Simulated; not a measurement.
This guess for SiGe₃ is about to be relaxed.

```cif
data_structure
_symmetry_space_group_name_H-M 'R3m:H'
_symmetry_Int_Tables_number 160
_cell_length_a 3.9600
_cell_length_b 3.9600
_cell_length_c 19.4000
_cell_angle_alpha 90.000
_cell_angle_beta 90.000
_cell_angle_gamma 120.000
_cell_volume 263.46
loop_
_atom_site_label
_atom_site_type_symbol
_atom_site_symmetry_multiplicity
_atom_site_Wyckoff_symbol
_atom_site_fract_x
_atom_site_fract_y
_atom_site_fract_z
_atom_site_occupancy
Si1 Si 3 a 0.00000 0.00000 0.00000 1
Ge1 Ge 3 a 0.00000 0.00000 0.12500 1
Ge2 Ge 3 a 0.33333 0.66667 0.16667 1
Ge3 Ge 3 a 0.33333 0.66667 0.29167 1
```

These are results of DFT PBE, scalar-relativistic, plane waves, PAW, not measurements. Cutoff 420 eV, Gaussian smearing, Γ-centred meshes. Cell and atoms relax first on a coarse mesh, the cell is then made exact in the group found at 0.06 to 0.08 Å, and last on a converged mesh; the steps can't lower the symmetry of their start. No spin polarisation.

A guess keeps its type if space group and coordination stay and the shape of the cell changes little (axis ratios within about 15 %, angles within 6°); the volume may change.

Task: Does this structure survive the relaxation?

Result: It keeps its type. The symmetry stays R3m (No. 160). The volume per atom grows by 4.2 %, from 22.0 to 22.9 Å³. The shortest distance goes from 2.42 Å (Si–Ge and Ge–Ge) to 2.42 Å (Si–Ge). The ratio c/a of the conventional cell changes by a factor of 1.00. Counting neighbours within 15 % of an atom's shortest distance, the start has Ge 4, Si 4 and the end Ge 4, Si 4.

The zero of energy is the elements' standard structures at the same level; no fitted shifts are applied.

Task: At what energy does it end?

Result: +0.015 eV/atom. The formation energy is too near zero to say whether this cell lies below the elements.

The last run used a 12×12×12 mesh for its 4-atom cell and Gaussian smearing of 0.01 eV. A structure relaxed within its symmetry needn't be a true minimum.

Of two of the runs behind this (PBE cell relaxation; inputs of 4 atoms), the shorter needed 13 s of wall time and the longer 80 s, on one thread of Intel Xeon 6975P-C (Granite Rapids). Launch command: `dft run input.yaml --threads 1 --pin off --max-ram 2560MiB --backend cpu --events-out ev --progress --plain --runs-dir out`. The hosts were shared, so the times are rough. The program was a development build.
